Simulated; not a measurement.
The elements of this relaxed trial crystal are hidden behind letters.

```
lattice vectors (Å)
   3.6077    0.0000    0.0000
   0.0000    3.6077    0.0000
   0.0000    0.0000    8.7747
fractional positions
X 0.0000 0.0000 0.5000
Z 0.5000 0.0000 0.8941
Z 0.0000 0.5000 0.1059
Z 0.5000 0.5000 0.6515
Z 0.5000 0.5000 0.3485
Q 0.0000 0.0000 0.0000
Q 0.5000 0.5000 0.0000
```

All numbers below come from DFT PBE, scalar-relativistic, plane waves, PAW. Plane waves to 420 eV, an 8×8×4 mesh through Γ for the 7-atom cell and 0.10 eV Gaussian smearing; no spin polarisation.

* Space group: P-4m2 (No. 115)
* Conventional cell: a = 3.608 Å, c = 8.775 Å
* Volume per atom: 16.32 Å³
* Density: 5.47 g/cm³
* Energy over the elements: −0.64 eV/atom
* Gap on the 8×8×4 mesh of the 7-atom cell: 0 eV (a metal)

Energies are uncorrected and count from the elements' standard states at the same level.

Task: X is a d-block element of period 4, Z is a p-block element of period 4 and Q is a p-block element of period 2. Which elements are they?

Result: X = Zn, Z = Ga, Q = O, so the formula is ZnGa4O2. Density times volume gives a mean mass of 5.47 × 16.32/1.6605 = 53.8 u per atom, and this set has 53.8 u. Around Zn lie 8 Ga at 2.88 Å; Ga on its first site has 4 O at 2.03 Å, 2 Ga at 2.79 Å and 4 Ga at 3.16 Å; O on its first site has 4 Ga at 2.03 Å and 4 O at 2.55 Å; 2 more sites not described. Other sets within the hints have nearly the same mass, so mass alone doesn't settle it; this one was computed.

A structure relaxed within its symmetry needn't be a true minimum. Another cell of the same search, in I-42m, lies 88 meV/atom lower, so this cell isn't the stable form at this level.

Wall-clock times with 7 atoms in the input, where recorded: PBE single point (2 runs), 81 to 84 s each; PBE cell relaxation (3 runs), 2.3 to 7.5 min each. They ran on one thread of Intel Xeon at 2.5 GHz (Skylake/Cascade Lake). Launch command: `dft run input.yaml --threads 1 --pin off --max-ram 2560MiB --backend cpu --events-out ev --progress --plain --runs-dir out`. This isn't a like-for-like benchmark. The hosts were shared, so the times are rough. The program was a development build.
